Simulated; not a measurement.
Method: DFT PBE, scalar-relativistic, plane waves, PAW. All cells share a 420 eV cutoff and Γ-centred k meshes spaced at most about 0.3 Å⁻¹ (about 0.25 or finer for metals, 2π included). No spin polarisation.

Temperature and zero-point effects are left out.

Two forms of LuSc were relaxed alike.

A.

```
Lu Sc
1.0
     3.41927    0.00000    0.00000
    -1.70964    2.96118    0.00000
     0.00000    0.00000    5.30401
Lu Sc
1 1
Direct
  0.66667 0.33333 0.00000
  0.00000 0.00000 0.50000
```

B.

```
Lu Sc
1.0
     5.30944    0.00000    0.00000
     0.00000    3.42236    0.00000
     0.00000    0.00000    5.90606
Lu Sc
2 2
Cartesian
  3.9821 0.0000 1.9415
  1.3274 0.0000 3.9645
  1.3274 1.7112 0.9705
  3.9821 1.7112 4.9356
```

Question: Which form is favoured at zero pressure, and by what margin per atom?

Answer: They are level within the accuracy (5 meV/atom apart, with B the lower in these runs). A has Lu and Sc ordered on hcp sites, space group P-6m2 (No. 187), 26.9 Å³/atom and no gap on its mesh; B has the AuCd (B19) type, space group Pmma (No. 51), 26.8 Å³/atom and no gap. In A, around Lu lie 6 Sc at 3.31 Å and 6 Lu at 3.42 Å; around Sc lie 6 Lu at 3.31 Å and 6 Sc at 3.42 Å. In B, Lu is surrounded by 8 Sc at 3.30–3.45 Å and 4 Lu at 3.34–3.42 Å; around Sc lie 4 Sc at 3.29–3.42 Å and 8 Lu at 3.30–3.45 Å. Both come from invented guesses.

The k mesh leaves some 4 meV/atom of noise in the energy of each metallic cell. Cells relaxed within their symmetry can be saddle points.
